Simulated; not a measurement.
# HfN/SiC/Mo: conductance against the thickness of the layer, part 4 of 8

Aim: the conductance of HfN/SiC/Mo junctions as the barrier thickens. The lower electrode is HfN rock salt(001), the upper one Mo bcc(001); the barrier is SiC zinc blende(001) (C and C faces). In the first transport cell, after relaxation, the nearest pair of electrode and barrier is Hf–C at 2.28 Å, at a slant, at the lower face and Mo–C at 2.13 Å, at a slant, at the upper one. All share a net of side 3.097 Å, which strains the lower electrode by -3.3 %, the upper one by -1.7 % and the barrier by +0.0 %, against typed lattice constants near PBE's. The first steps treat the bulk electrodes alone.

PBE DFT, plane waves, PAW files (the session's first sound run).

So far. Step 4 (Relaxation): The largest force component on a free atom ends at 0.029 eV/Å. At one or more of this run's solves the program warned of density in the dipole ramp over its bound, where dipole, forces and levels can be off.

## (5) The open system: T(E)

This step: PBE DFT, plane waves, PAW files; ballistic transmission by layer matching between semi-infinite leads.

System of this step: HfN/SiC/Mo. The cell holds 44 atoms: 12 N, 12 Hf, 5 C, 4 Si and 11 Mo. Cell: a = 3.097 Å, b = 3.097 Å, c = 67.938 Å, α = 90.0°, β = 90.0°, γ = 90.0°. Regions: left electrode, 24 atoms (12 N and 12 Hf); barrier, 9 atoms (5 C and 4 Si); right electrode, 11 atoms (11 Mo). Vacuum lies along c.

The relaxed core is set between ideal electrode layers (this cell holds 9 atomic planes between the electrodes; where that differs from the relaxed slab, whole periods were copied in or cut out without a new relaxation), which the solver continues as semi-infinite leads. A wide energy window on a coarse mesh (12×12) shows where the Fermi level lies against the barrier's bands; the projected density of states shows how far the metals' states reach in.

input.yaml

```yaml
crystal:
  lattice:
    - [3.097, 0.0, 0.0]
    - [0.0, 3.097, 0.0]
    - [0.0, 0.0, 67.937761202]
  atoms:
    - { symbol: "N", position: [0.65463034, 0.65491422, 0.1030354824] }
    - { symbol: Hf, position: [0.15463034, 0.15491422, 0.1030354824] }
    - { symbol: "N", position: [0.15463034, 0.15491422, 0.1369719395] }
    - { symbol: Hf, position: [0.65463034, 0.65491422, 0.1369719395] }
    - { symbol: "N", position: [0.65463034, 0.65491422, 0.1709083967] }
    - { symbol: Hf, position: [0.15463034, 0.15491422, 0.1709083967] }
    - { symbol: "N", position: [0.15463034, 0.15491422, 0.2048448538] }
    - { symbol: Hf, position: [0.65463034, 0.65491422, 0.2048448538] }
    - { symbol: "N", position: [0.65463034, 0.65491422, 0.2387813109] }
    - { symbol: Hf, position: [0.15463034, 0.15491422, 0.2387813109] }
    - { symbol: "N", position: [0.15463034, 0.15491422, 0.272717768] }
    - { symbol: Hf, position: [0.65463034, 0.65491422, 0.272717768] }
    - { symbol: "N", position: [0.65463034, 0.65491422, 0.3066542251] }
    - { symbol: Hf, position: [0.15463034, 0.15491422, 0.3066542251] }
    - { symbol: "N", position: [0.15463034, 0.15491422, 0.3405906823] }
    - { symbol: Hf, position: [0.65463034, 0.65491422, 0.3405906823] }
    - { symbol: "N", position: [0.65463034, 0.65491422, 0.3745271394] }
    - { symbol: Hf, position: [0.15463034, 0.15491422, 0.3745271394] }
    - { symbol: "N", position: [0.15463034, 0.15491422, 0.4084635965] }
    - { symbol: Hf, position: [0.65463034, 0.65491422, 0.4084635965] }
    - { symbol: "N", position: [0.65463034, 0.65491422, 0.4424000536] }
    - { symbol: Hf, position: [0.15463034, 0.15491422, 0.4424000536] }
    - { symbol: "N", position: [0.15469492, 0.15483538, 0.474452949] }
    - { symbol: Hf, position: [0.65460112, 0.65483383, 0.4847569637] }
    - { symbol: C, position: [0.15486142, 0.65479462, 0.509455072] }
    - { symbol: Si, position: [0.15482551, 0.15477643, 0.524826286] }
    - { symbol: C, position: [0.65483253, 0.15475828, 0.5415416244] }
    - { symbol: Si, position: [0.6548314, 0.6547471, 0.5572260877] }
    - { symbol: C, position: [0.15484098, 0.65474332, 0.5737025671] }
    - { symbol: Si, position: [0.15484752, 0.15473723, 0.5894657017] }
    - { symbol: C, position: [0.65485619, 0.15472761, 0.6059042736] }
    - { symbol: Si, position: [0.65486502, 0.65472485, 0.6217109068] }
    - { symbol: C, position: [0.1548637, 0.65468106, 0.6387170372] }
    - { symbol: Mo, position: [0.65491756, 0.65453689, 0.6601647822] }
    - { symbol: Mo, position: [0.15483528, 0.15450365, 0.6845925809] }
    - { symbol: Mo, position: [0.65483528, 0.65450365, 0.7081894628] }
    - { symbol: Mo, position: [0.15483528, 0.15450365, 0.7317863446] }
    - { symbol: Mo, position: [0.65483528, 0.65450365, 0.7553832265] }
    - { symbol: Mo, position: [0.15483528, 0.15450365, 0.7789801083] }
    - { symbol: Mo, position: [0.65483528, 0.65450365, 0.8025769902] }
    - { symbol: Mo, position: [0.15483528, 0.15450365, 0.826173872] }
    - { symbol: Mo, position: [0.65483528, 0.65450365, 0.8497707539] }
    - { symbol: Mo, position: [0.15483528, 0.15450365, 0.8733676357] }
    - { symbol: Mo, position: [0.65483528, 0.65450365, 0.8969645176] }
kpoints:
  mp_grid: { grid: [10, 10, 1] }
scf:
  occupations: { method: fermi_dirac, width: 0.1 }
  max_iter: 150
hamiltonian:
  xc: pbe
output:
  transmission:
    kmesh: [12, 12]
    e_range: [-3, 3]
    de: 0.1
    leads: [[10, 12], [38, 39]]
  dos: { projected: true, e_range: [-6, 5], de: 0.05 }
  write_potential: true
  write_density: true
  volumetric_format: npy
  elf: true
```

On the command line:

```
dft run input.yaml --threads 4 --pin off --max-ram 12288MiB --backend cpu --events-out ev --progress --plain --runs-dir out
```

Numbers of over 12 decimals in the logs are rounded to 6 here.

Output:

```text
[...]
Crystal: 44 atoms, lattice volume = 651.619 Å³
Basis set: ecut = 420 eV, 12851 PW (Γ)
Bands: 338, of which v1, the nominal top of the filled ones, is band 281 counted from 1 (280 counted from 0)
Symmetry: 1 space group operations
[...]
k-points: 52 of 100 (time reversal used)
[...]
SCF iter   1: F=—  HF=-251613.399710 eV  |F-HF|=—  |Δ(HF+E_count)|=         —  Δρ=1.23e-2  dr2=1.51e2  ethr=1.77e-3  ⟨swp⟩=7.0  Hψ=70554  notcnv=0  defer=376
[...]
SCF iter  13: F=-251612.475189 eV  HF=-251612.475189 eV  |F-HF|=7.80e-8  |Δ(HF+E_count)|=   9.92e-9  Δρ=9.36e-7  dr2=8.32e-8  ethr=1.78e-11  ⟨swp⟩=3.4  Hψ=38837  notcnv=0
SCF 1 converged in 13 iterations: F = -251612.475189 eV  dr2 = 8.32e-8
[...]
transmission: 564 of 5624 steps passed
transmission: 1126 of 5624 steps passed
[...]
transmission: 5624 of 5624 steps passed
WARN: The input density's exchange-correlation potential varies sharply where the density is thin. Do not read a vacuum level from v_tot or v_xc, or from such a field of the output density. On a cell that repeats whose density bears no net charge and no dipole along the vacuum's axis use v_es (v_loc + v_h of the components); under efield.dipole_correction with no amplitude use v_es + v_field, which holds any external [...]
SCF converged after 13 iterations
Free energy (F): -251612.475189 eV
[...]
Internal energy: -251611.937032 eV  (E = F + TS)
E sigma→0 (E₀):  -251612.206111 eV
Entropy (-TS):   -0.538157 eV (-12.231 meV/atom)
Fermi energy:    16.384592 eV
[...]
--- Band table (eV; the first three rows and the last of 52) ---
  k-point 0: bands = [... 277 lower, 15.4375, 15.4713, 15.4942, 15.6128, 15.6334, 15.8588, 15.9199, 15.9315, ... 53 higher]
  k-point 1: bands = [... 277 lower, 15.5935, 15.6525, 15.6988, 15.8317, 15.8833, 15.8927, 16.0274, 16.0775, ... 53 higher]
  k-point 2: bands = [... 277 lower, 15.6604, 15.8763, 16.1710, 16.2216, 16.2599, 16.3652, 16.4653, 16.4662, ... 53 higher]
  k-point 51: bands = [... 277 lower, 15.8088, 15.9046, 16.1118, 16.1182, 16.3520, 16.7422, 17.0425, 17.0481, ... 53 higher]
--- Transmission ---
  basis      : 89 plane waves across, 76 finite elements along
  points     : 74, standing for a mesh of 12 x 12
  energies   : 61 from -3.000000 to 3.000000 eV about the Fermi level, 0.100000 eV apart; the leads are filled to 0.000000 eV, and channels, transmission and decay are at 0.000000 eV
  crystal 0  : N1Hf1, at the sites [10, 12], period 2.3056 Å, over 25.36 Å; its Hamiltonian steps by up to 4.4 meV
    offset         : up to 0.0000 Å between an atom of the period and one for which it stands
    channels       : 1.305556e0 a spin
    conductance    : none, the energies end too early or step too widely for 300 K: set another output.transmission.e_range or a lower de, or, where they end at an eighth of basis.ecutwfc, a higher one
    slowest decay  : 0.1842 /Å at (-0.4167, 0.0833)
  crystal 1  : Mo1, at the sites [38, 39], period 1.6031 Å, over 16.03 Å; its Hamiltonian steps by up to 19.6 meV
[...]
channels       : 1.402778e0 a spin
[...]
slowest decay  : 0.0424 /Å at (-0.2500, 0.1667)
  junction   : crystal 0 to crystal 1, 18.98 to 52.82 Å
    transmission   : 2.344104e-3 a spin
[...]
```

It took 11 min on 4 threads of Intel Xeon Platinum 8375C at 2.90GHz (Ice Lake), shared host; peak memory 9.6 GiB; 45 min of CPU time.

This step gave:

| Quantity | Value |
| --- | --- |
| free energy | -251612.4752 eV |
| Fermi energy | 16.38 eV |
| level to which the leads are filled | 0 eV from the Fermi level |
| transmission at the Fermi level (a spin, zone mean) | 0.002344 |
| channels of the lower lead | 1.306 |
| channels of the upper lead | 1.403 |
| potential step in the lower lead | 4.4 meV |
| potential step in the upper lead | 19.6 meV |

One spin. Table of transmission, zone mean by energy, zero at the Fermi level:

```
energy (eV)  transmission, zone mean
      -3.00                   7.9e-5
      -2.80                   1.7e-4
      -2.60                   0.0114
      -2.40                   0.0109
      -2.20                   0.0116
      -2.10                   0.0237
      -2.00                  0.00747
      -1.80                  0.00360
      -1.60                   0.0217
      -1.30                   0.0142
      -1.20                   0.0250
      -1.10                  0.00804
      -1.00                   0.0217
      -0.90                   0.0124
      -0.70                  0.00135
      -0.50                  0.00819
      -0.30                   7.8e-4
      -0.10                   0.0115
       0.00                  0.00234
       0.10                   0.0140
       0.30                   6.1e-4
       0.50                  0.00275
       0.70                   4.6e-4
       0.90                   3.7e-4
       1.10                   2.1e-4
       1.30                  0.00106
       1.60                  0.00298
       1.80                  0.00331
       2.00                  0.00221
       2.20                  0.00243
       2.40                  0.00598
       2.60                  0.00594
       2.80                   0.0103
       2.90                   0.0198
       3.00                   0.0134
```

One spin. The open channels, zone mean by energy, zero at the Fermi level:

```
energy (eV)  lower lead  upper lead
      -3.00       0.201        2.48
      -2.70       0.215        1.83
      -2.40       0.382        1.55
      -2.10       0.465        1.85
      -1.90       0.493        2.69
      -1.60       0.604        2.99
      -1.30       0.799        2.20
      -1.00       0.854        1.93
      -0.70        1.01        1.62
      -0.40        1.10        1.60
      -0.10        1.33        1.54
       0.00        1.31        1.40
       0.10        1.31        1.51
       0.40         1.5        2.12
       0.70        1.36        2.57
       1.00        1.62        2.54
       1.30        1.87        2.40
       1.60        1.78        2.09
       1.90        2.09        2.05
       2.10        1.84        2.29
       2.40        2.35        2.56
       2.70        2.74        2.22
       3.00        2.97        2.28
```

Transmission over k1 and k2. At 0.0000 eV from the Fermi level; zeros and values more than six decades under the largest are shown at that floor.

log10 of the mean of each cell; the least values stand at a floor. Values, 12 rows by 12 columns:
```
-4.7 -3.7 -7.0 -7.0 -7.0 -7.0 -7.0 -7.0 -7.0 -7.0 -7.0 -3.7
-7.0 -7.0 -7.0 -7.0 -7.0 -5.8 -7.0 -5.8 -7.0 -7.0 -7.0 -7.0
-7.0 -7.0 -7.0 -7.0 -7.0 -1.9 -7.0 -1.9 -7.0 -7.0 -7.0 -7.0
-4.7 -7.0 -7.0 -7.0 -4.3 -2.0 -6.8 -2.0 -4.3 -7.0 -7.0 -7.0
-7.0 -7.0 -5.4 -4.4 -3.3 -2.7 -1.0 -2.7 -3.3 -4.4 -5.4 -7.0
-7.0 -7.0 -7.0 -7.0 -7.0 -2.1 -3.2 -2.1 -7.0 -7.0 -7.0 -7.0
-7.0 -7.0 -5.4 -4.4 -3.3 -2.7 -1.0 -2.7 -3.3 -4.4 -5.4 -7.0
-4.7 -7.0 -7.0 -7.0 -4.3 -2.0 -6.8 -2.0 -4.3 -7.0 -7.0 -7.0
-7.0 -7.0 -7.0 -7.0 -7.0 -1.9 -7.0 -1.9 -7.0 -7.0 -7.0 -7.0
-7.0 -7.0 -7.0 -7.0 -7.0 -5.8 -7.0 -5.8 -7.0 -7.0 -7.0 -7.0
-4.7 -3.7 -7.0 -7.0 -7.0 -7.0 -7.0 -7.0 -7.0 -7.0 -7.0 -3.7
-4.2 -4.4 -7.0 -7.0 -4.8 -7.0 -7.0 -7.0 -4.8 -7.0 -7.0 -4.4
```
Columns: k1 (b1) from -0.5 to 0.417; rows upwards: k2 (b2) from -0.5 to 0.417.

Open channels of the lower lead over k1 and k2. At 0.0000 eV from the Fermi level.

Ten even steps from '_' (0.00) to '@' (2.00):
```
@@@@@@@@++______++@@@@@@
@@@@@@++++++__++++++@@@@
@@@@++++++@@++@@++++++@@
@@++++++@@@@++@@@@++++++
____++@@@@++@@++@@@@++__
______++++@@@@@@++++____
____++@@@@++@@++@@@@++__
@@++++++@@@@++@@@@++++++
@@@@++++++@@++@@++++++@@
@@@@@@++++++__++++++@@@@
@@@@@@@@++______++@@@@@@
@@@@@@@@@@______@@@@@@@@
```
Columns: k1 (b1) from -0.5 to 0.417; rows upwards: k2 (b2) from -0.5 to 0.417.

Open channels of the upper lead over k1 and k2. At 0.0000 eV from the Fermi level.

Ten even steps from '_' (0.00) to '@' (4.00):
```
++++______##@@##______++
__________::##::________
__________++++++________
++______++++++++++______
@@##::++++@@@@@@++++::##
@@@@##++++@@@@@@++++##@@
@@##::++++@@@@@@++++::##
++______++++++++++______
__________++++++________
__________::##::________
++++______##@@##______++
++++____++@@@@@@++____++
```
Columns: k1 (b1) from -0.5 to 0.417; rows upwards: k2 (b2) from -0.5 to 0.417.

Projected DOS an atom over height of the atomic layer and energy from the Fermi level. Layers: HfN HfN HfN HfN HfN HfN HfN HfN HfN HfN HfN N Hf C Si C Si C Si C Si C Mo Mo Mo Mo Mo Mo Mo Mo Mo Mo Mo; projections on atoms miss part of the total, and the computed bands can run out at the top of the range; a column is the mean of 3 neighbouring layers, the last of those left over.

Ten even steps from '0' (0.01 states/eV) to '9' (1.73 states/eV), each cell a mean:
```
01100000000
22211000000
45432002333
33321014334
33310005777
32211007998
22212005777
21111004779
21110004666
21101003335
11101003226
11102104336
00014204546
00012315897
00022315667
00032325888
00032325778
10032325666
21131225886
43342223553
65551122231
67741111000
```
Columns: height of the atomic layer (Å) from 9.31 to 59.3 (not evenly spaced); rows upwards: energy from the Fermi level (eV) from -6 to 5.

ELF in the ca plane at fractional y = 0.655, with atoms of N and Hf and C and Si and Mo within 0.2 Å of it. It is the smooth field of the valence electrons, not physical close to the nuclei.

Ten even steps from '0' (0.02) to '9' (0.90), each cell a mean:
```
00123699875200123599874354224432454334432454
01331268631000231247633777623423777523424777
01332323310001332314414746723314746622315747
01331258631001231247633777623424777523424777
00123699875200123589873354224432454334432454
10013798567520013798678411344443212344443212
20002685048630002686149633554344433443344434
10013798567520013698678411344443212344443212
```
Columns run along c (16.0 Å, from fractional 0.53 to 0.77 of the cell), rows up along a (3.1 Å). Atoms in or near the plane, at fractional coordinates: Si at (0.56, 0.65), C at (0.57, 0.15), Si at (0.62, 0.65), C at (0.64, 0.15), Mo at (0.66, 0.65), Mo at (0.71, 0.65), Mo at (0.76, 0.65).

Electrostatic potential energy in the ca plane at fractional y = 0.655, with atoms of N and Hf and C and Si and Mo within 0.2 Å of it. With pseudopotentials it is smooth inside the atoms' cores, unlike the true potential.

Ten even steps from '0' (-26 eV) to '9' (20 eV), each cell a mean:
```
99999999999999999987888742357888788864236888
99999999999999999830278510016861048730003685
99999999999999999700067301105740017620101672
99999999999999999830278510016861048730003685
99999999999999999987888742357887788864236888
99999999999999999988899877788988889887778898
99999999999999999988889988889988888988888998
99999999999999999988899877788988889887778898
```
Columns run along c (16.0 Å, from fractional 0.00 to 0.24 of the cell; values clipped at the 3rd and 97th percentile), rows up along a (3.1 Å). Atoms in or near the plane, at fractional coordinates: N at (0.10, 0.65), Hf at (0.14, 0.65), N at (0.17, 0.65), Hf at (0.20, 0.65).

Valence density in the ca plane at fractional y = 0.655, with atoms of N and Hf and C and Si and Mo within 0.2 Å of it. It is the smooth field of the valence electrons, not physical close to the nuclei.

Ten steps, logarithmic in the rise over the least value, from '0' (0 e/Å³) to '9' (31 e/Å³), each cell a mean:
```
00000000000000000122211134421112221123542112
00000000000000000244421368852134432147874223
00000000000000001245532479973235542258996224
00000000000000000244421368852134432147875223
00000000000000000123211134431112221124542112
00000000000000000011110011110011111011111001
00000000000000000011100011100001110001110001
00000000000000000011110011110011111011111001
```
Columns run along c (16.0 Å, from fractional 0.00 to 0.24 of the cell), rows up along a (3.1 Å). Atoms in or near the plane, at fractional coordinates: N at (0.10, 0.65), Hf at (0.14, 0.65), N at (0.17, 0.65), Hf at (0.20, 0.65).

At the Fermi level the transmission is 0.0023, as a zone mean for one spin on this coarse mesh. At the Fermi level the layers of this cell's barrier hold from 0.0031 to 0.54 states an eV and atom. In the worse lead the potential repeats within 20 meV, which the program lets pass.

(Part 4 of 8 ends here.)

[Logs are printed without paths, hosts, clocks, repeated set-up lines and the standing remarks that a program may print on its own settings, such as how far it seeks lower states.]

[Hosts, paths, dates, database ids (printed as entryN), source tags and the programs' standing remarks are cut or masked in the printed files.]
